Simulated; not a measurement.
Level of theory: DFT PBE, scalar-relativistic, plane waves, PAW, and for the lanthanide a 4f-in-core norm-conserving potential. Cutoff 660 eV, Γ-centred meshes of about 0.25 Å⁻¹ or finer for metals and 0.3 Å⁻¹ for insulators (2π included), Gaussian smearing. No spin polarisation.

This relaxed LiPr₃N₂ cell comes from a structure search over trial cells.

```xyz
6
Lattice="3.6647 0.0000 0.0000 -1.8324 3.1738 0.0000 0.0000 0.0000 12.0975" Properties=species:S:1:pos:R:3 pbc="T T T"
Li    0.0000    0.0000    0.0000
Pr    0.0000    2.1158    3.1747
Pr    1.8324    1.0579    8.9228
Pr    0.0000    0.0000    6.0487
N     0.0000    2.1158    7.6572
N     1.8324    1.0579    4.4403
```

Question: Is this structure dynamically stable?

Answer: As far as tested, yes. The phonons on a 2×2×1 q mesh of the computed 6-atom cell show no imaginary mode. (Phonon run: 12×12×4 k mesh, Gaussian smearing of 0.10 eV.) After random moves of the atoms it relaxes back. The optical modes at Γ run from 66 to 359 cm⁻¹, and the highest mode on the mesh lies at 379 cm⁻¹. Li is surrounded by 6 Li at 3.66 Å and 6 Pr at 3.82 Å; Pr on a site of symmetry 3m has 3 N at 2.47 Å, 9 Pr at 3.57–3.66 Å and 3 Li at 3.82 Å; around Pr on a site of symmetry -3m lie 6 N at 2.66 Å and 12 Pr at 3.57–3.66 Å; around N lie 3 Pr at 2.47 Å and 3 Pr at 2.66 Å. The phonon run warned that its eigensolver hadn't fully converged.

Phonons of metals hang on the k mesh and the smearing.

The lanthanide is trivalent by construction, without f bands, f moments or other valences.

Wall-clock times, where recorded: PBE cell relaxation (6 atoms), 5.4 min on one thread; PBE phonon run, 22 min on 3 threads. They ran on Intel Xeon Platinum 8175M (Skylake/Cascade Lake). Launch command of the longer: `dft run input.yaml --threads 3 --pin off --max-ram 8448MiB --backend cpu --events-out ev --progress --plain --runs-dir out`. This isn't a like-for-like benchmark. The hosts were shared, so the times are rough. The program was a development build.
